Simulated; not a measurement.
**Calculated with an electronic-structure code: TiNiH2, settings compared**

Launch command:

```bash
dft run input.yaml --threads 1 --pin off --max-ram 2560MiB --backend cpu --events-out ev --progress --plain --runs-dir out
```

The input file (plane waves):

```yaml
crystal:
  lattice:
    - [4.730755, 0.0, 0.0]
    - [-0.579276, 4.68402, 0.0]
    - [0.0, 0.0, 2.848702]
  atoms:
    - { symbol: H, position: [0.0, 0.0, 0.0] }
    - { symbol: Ti, position: [0.274, 0.231, 0.5] }
    - { symbol: Ti, position: [0.726, 0.769, 0.5] }
    - { symbol: H, position: [0.5, 0.0, 0.0] }
    - { symbol: H, position: [0.0, 0.5, 0.5] }
    - { symbol: H, position: [0.5, 0.5, 0.0] }
    - { symbol: Ni, position: [0.2, 0.736, 0.0] }
    - { symbol: Ni, position: [0.8, 0.264, 0.0] }
  symmetry: { tolerance: 0.0003 }
kpoints:
  mp_grid: { grid: [4, 4, 6], shift: [0, 0, 0] }
magnetization:
  spin_polarized: false
scf:
  occupations: { method: gaussian, width: 0.236 }
hamiltonian:
  pseudopotentials: { kind: paw }
  xc: pbe
basis:
  ecutwfc: 420
output:
  forces: true
  stress: true
  eigenvalues: true
```

Origin of the cell: a known structure type with other elements, at an estimated volume, so it need not be a known compound.

Output of this run (shortened):

```
SCF iter   1: F=—  HF=-16744.672754 eV  Δρ=1.47e-2  dr2=1.04e-1
SCF iter   2: F=—  HF=-16744.664724 eV  Δρ=5.83e-3  dr2=2.21e-2
SCF iter   3: F=—  HF=-16744.662499 eV  Δρ=1.33e-3  dr2=1.62e-3
SCF iter   4: F=—  HF=-16744.662311 eV  Δρ=6.89e-4  dr2=2.08e-4
SCF iter   5: F=—  HF=-16744.662276 eV  Δρ=1.31e-4  dr2=1.10e-5
SCF iter   6: F=—  HF=-16744.662277 eV  Δρ=3.43e-5  dr2=6.79e-7
SCF iter   7: F=-16744.662277 eV  HF=-16744.662277 eV  Δρ=1.24e-5  dr2=6.65e-8
SCF 1 converged in 7 iterations: F = -16744.662277 eV  dr2 = 6.65e-8
SCF converged after 7 iterations
Free energy (F): -16744.662277 eV
Harris-Foulkes:  -16744.662277 eV  (|F-HF|=5.32e-8)
Internal energy: -16744.501623 eV  (E = F + TS)
E sigma→0 (E₀):  -16744.581950 eV
Entropy (-TS):   -0.160654 eV (-20.082 meV/atom)
Fermi energy:    14.855829 eV
--- Per-component energies (eV) ---
  E_band       = -961.559495
  E_kinetic    = 1170.914400
  E_local      = -9712.505727  (includes V_loc(G=0)·N_el)
  E_nonlocal   = 1297.022926
  E_hartree    = 4100.077702
  E_xc         = -403.673515
  E_vxc        = -513.598113  (∫ρ·V_xc dr)
  E_paw        = -5361.427716  (= ΣΔE_a)
  E_vpaw       = -1403.563127  (= ΣTr[D̂ρ^β])
  E_aug_tail   = -0.003119  (compensation charges beyond the density's cutoff)
  E_ewald      = -7834.906575
  E_smearing   = -0.160654  (= −TS)
  Σ components = -16744.662277   (vs F -16744.662277, Δ=0.00e0)
--- Forces (eV/Å), atoms counted from 1 ---
  atom   1  H      0.000000     0.000000     0.000000
  atom   2  Ti     0.572461     0.102192     0.000000
  atom   3  Ti    -0.572461    -0.102192     0.000000
  atom   4  H     -0.000000     0.000000     0.000000
  atom   5  H      0.000000     0.000000     0.000000
  atom   6  H      0.000000     0.000000     0.000000
  atom   7  Ni     0.432691    -1.122740     0.000000
  atom   8  Ni    -0.432691     1.122740     0.000000
  max |Σ_I F_I| component: 2.22e-16 eV/Å
--- Stress (GPa, compression-positive) ---
       -0.851741      -4.406507      -0.000000
       -4.406510      -1.760775       0.000000
       -0.000000       0.000000      -5.507854
  P = ⅓ Tr σ = -2.7068 GPa (-27.068 kbar)
```

The same input was run again with these changes:

1. `basis.ecutwfc` 420 → "250 eV"; `hamiltonian.pseudopotentials` { kind: paw } → { kind: paw, source: jth }
2. `magnetization` { spin_polarized: false } → { spin_polarized: true } (starts: small); `scf.occupations.method` gaussian → fermi_dirac; `scf.occupations.width` 0.236 → 0.3; `scf.initial_density.chi_scale` default → 0.0; typed moments: H1 0.2, Ti2 0.2, Ti3 0.2, H4 0.2, H5 0.2, H6 0.2, Ni7 0.2, Ni8 0.2
3. `kpoints.mp_grid.shift` [0, 0, 0] → [0.5, 0.5, 0.5]
4. `magnetization` { spin_polarized: false } → { spin_polarized: true } (starts: flip); `basis.ecutwfc` 420 → "18.4 Ry"; typed moments: none

```tsv
run	end	SCF iterations	P (GPa)	max force component (eV/Å)	moment (μB)	ΔE(σ→0) (meV/atom)
base	converged	7	-2.71	1.123	–	0
1	converged	11	-75.78	2.682	–	–
2	converged	13	-1.15	1.081	0.00	-6.36
3	converged	7	-2.76	1.156	–	-3.72
4	converged	19	0.25	1.246	0.00	836.45
```

Energies are compared only where functional, datasets, charge and starting cell are the same.

Not properties of the system: run 1 (too coarse or loose: `basis.ecutwfc` = "250 eV"), run 2 (too coarse or loose: `scf.occupations.width` = 0.3), run 4 (too coarse or loose: `basis.ecutwfc` = "18.4 Ry").

Caveats of the base run: no spin polarisation, so a magnetic state may lie lower; the k mesh is coarse if the cell is a metal; wide smearing.

Run 1: the cutoff lies below the datasets' advice.
Run 2: a starting moment was lost; no moments, though an odd count or open d shells may carry them.
Run 4: no moments, though an odd count or open d shells may carry them; spin is on but no moment was typed; the cutoff lies below the datasets' advice.

The base run took 6.8 s on 1 thread of Arm Neoverse V1, with other jobs on the host, peak memory 0.38 GiB, from the program's own first density.
